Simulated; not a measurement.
Polymorphs of SbO₄

These are results of DFT PBE, scalar-relativistic, plane waves, PAW, not measurements. All cells share a 420 eV cutoff and Γ-centred k meshes spaced at most about 0.3 Å⁻¹ (about 0.25 or finer for metals, 2π included). No spin polarisation.

Energies over the elements count from the elements' standard structures at the same level (O₂ as a molecule), with no fitted energy shifts.

All energies are static (0 K, no zero-point motion). Only the structures computed here compete, so a lower one can exist. Weakly bound directions are ill-defined at this level, which has no dispersion term (Pnnm, Cmmm, P-3m1, I4/mmm, P-43m and others), and this can change margins and order among such cells. These runs have no spin–orbit coupling, which can matter for Sb. In C2/m, P-3m1, P6/mmm at 11.6 Å³/atom, I4/mmm, I-43m and others an odd number of electrons in the primitive cell allows no gap without spin; a larger cell or a magnetic state could open one. A magnetic state wasn't ruled out in cells without spin, among them C2/m, P-3m1, P6/mmm at 11.6 Å³/atom, I4/mmm, I-43m and others.

Invented guesses were relaxed alike, and ends that match in structure were merged. ΔE counts from the first row. Coordination counts O atoms around Sb (those within 1.25 times the shortest such distance or 1.15 times the sum of covalent radii; a plus sign parts nearer from farther groups; the shortest distance is added where it is long for a bond). The ends were matched against large subsets of the Crystallography Open Database and the Materials Project, so a missing match doesn't prove that a structure is unreported.

```csv
#,reached from,type and space group,atoms,Å³/atom,coordination,ΔE (meV/atom),gap on mesh (eV),in databases
1,a cell proposed by chemical analogy,Pnnm (No. 58),10,15.9,Sb 4+2,0,0.00,no match
2,"OsO4 type (C2), changed on relaxing",C2/m (No. 12),5,14.7,Sb 4+2,50,0.00,no match
3,random cell,Cmmm (No. 65),10,22.0,Sb 4,66,0.00,no match
4,OsO4 type (C2/c),C2/c (No. 15),10,13.1,Sb 4+2,85,0.00,no match
5,a cell proposed by chemical analogy,P-3m1 (No. 164),5,18.7,Sb 6,159,0.00,no match
6,random cell,P6/mmm (No. 191),5,11.6,Sb 12 from 2.7 Å,615,0.00,no match
7,SnF4 type (I4/mmm),I4/mmm (No. 139),5,14.0,Sb 6,699,0.00,no match
8,SiF4 type (I-43m),I-43m (No. 217),5,12.0,Sb 4+4,749,0.00,no match
9,SnI4 type (P-43m),P-43m (No. 215),5,13.5,Sb 4,958,0.00,no match
10,SO4 type (F-43m),F-43m (No. 216),5,24.0,Sb 4,1071,0.00,no match
11,random cell,P-6m2 (No. 187),5,11.4,Sb 3+6,1290,0.00,no match
12,random cell,P6/mmm (No. 191),5,17.3,Sb 2,1549,0.00,no match
```

The lowest: Space group Pnnm (No. 58), orthorhombic, a = 5.121 Å, b = 10.504 Å, c = 2.959 Å. Around Sb lie 4 O at 1.99 Å, 2 O at 2.24 Å and 2 Sb at 2.96 Å; O on its first site has 1 O at 1.32 Å and 1 Sb at 2.24 Å; O on its second site has 2 Sb at 1.99 Å. Its energy over the elements is −0.56 eV/atom. It lies below the elements, which doesn't yet make it stable against other compounds or structures. An observed structure of this formula, if there is one, may be missing.

```xyz
10
Lattice="5.1206 0.0000 0.0000 0.0000 10.5037 0.0000 0.0000 0.0000 2.9592" Properties=species:S:1:pos:R:3 pbc="T T T"
Sb    2.5603    5.2519    1.4796
Sb    0.0000    0.0000    0.0000
O     0.3850    5.7877    1.4796
O     4.7356    4.7160    1.4796
O     2.2861    3.9553    0.0000
O     2.8345    6.5484    0.0000
O     2.9453    9.9679    0.0000
O     2.1753    0.5359    0.0000
O     0.2742    9.2072    1.4796
O     4.8464    1.2966    1.4796
```

The second: Space group C2/m (No. 12), monoclinic, a = 5.495 Å, b = 5.459 Å, c = 4.979 Å, β = 100.7°. Sb is surrounded by 4 O at 1.94 Å and 2 O at 2.16 Å; O on a site of symmetry -1 is surrounded by 2 Sb at 1.94 Å; around O on a site of symmetry m lie 1 O at 1.34 Å and 1 Sb at 2.16 Å. Counting O atoms around Sb, the first and the second both have Sb 4+2. The first holds Sb–Sb chains (shortest 2.96 Å) and O–O pairs (shortest 1.32 Å, as in superoxide); the second holds O–O pairs (shortest 1.34 Å, as in superoxide). Cells relaxed within their symmetry can be saddle points. Some types were kept out of the candidates beforehand, so the set may lack a known form.
